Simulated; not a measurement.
**Zr3N4 at a changed volume: 91Zr nuclear quadrupole resonance**

Cell: a COD entry, relaxed with PBE at fixed cell and then changed (volume scaled by 0.96, ions relaxed).

```yaml
crystal:
  lattice:
    - [-3.32445, 3.32445, 3.32445]
    - [3.32445, -3.32445, 3.32445]
    - [3.32445, 3.32445, -3.32445]
  atoms:
    - { symbol: Zr, position: [0.25000, 0.62500, 0.37500] }
    - { symbol: Zr, position: [0.37500, 0.25000, 0.62500] }
    - { symbol: Zr, position: [0.75000, 0.87500, 0.12500] }
    - { symbol: Zr, position: [0.12500, 0.75000, 0.87500] }
    - { symbol: Zr, position: [0.62500, 0.37500, 0.25000] }
    - { symbol: Zr, position: [0.87500, 0.12500, 0.75000] }
    - { symbol: N, position: [0.14471, 0.14471, 0.14471] }
    - { symbol: N, position: [0.85529, 0.50000, 0.00000] }
    - { symbol: N, position: [0.50000, 0.00000, 0.35529] }
    - { symbol: N, position: [0.00000, 0.85529, 0.50000] }
    - { symbol: N, position: [0.35529, 0.50000, 0.00000] }
    - { symbol: N, position: [0.64471, 0.64471, 0.64471] }
    - { symbol: N, position: [0.00000, 0.35529, 0.50000] }
    - { symbol: N, position: [0.50000, 0.00000, 0.85529] }
```

Atoms are numbered from 1 in the order listed; like atoms form one site, named after its first atom.

All values are calculated (DFT, PBE, plane waves and PAW, scalar-relativistic, 420 eV cutoff, Γ-centred 6×6×6 k-points, Fermi–Dirac smearing 0.02 eV), not measured.

91Zr: I = 5/2, Q = -176.0 mb (year-2017 value). Static lattice, zero field.

**Question.** Predict the zero-field 91Zr lines of each site.

**Answer.** For I = 5/2 and η = 0 the lines are 3|C_Q|/20 and twice that; η pulls their ratio below 2.

| site | atoms | V_zz (10²¹ V/m²) | C_Q (MHz) | η | line frequencies (MHz) |
| --- | --- | --- | --- | --- | --- |
| Zr | 1, 2, 3, 4, 5, 6 | 7.48 | -31.8 | 0.00 | 4.78, 9.55 |

An axis of threefold or higher order runs through Zr, so V_zz lies along it and η is zero.

Without spin–orbit coupling (the program notes it for Zr) the gradients can shift by some per cent, and by up to a factor of two, as the program warns. At this changed cell the PBE pressure is 15 GPa.

The relaxation (4 steps) took 17 s of wall time (58 s of CPU time) and 0.72 GiB at its peak, on 4 threads of Intel Xeon Platinum 8259CL CPU @ 2.50GHz (Skylake/Cascade Lake) (x86_64; 16 cores open to the job, memory cap 8.0 GiB, no GPU), a shared host with a load of 0.6 a core.
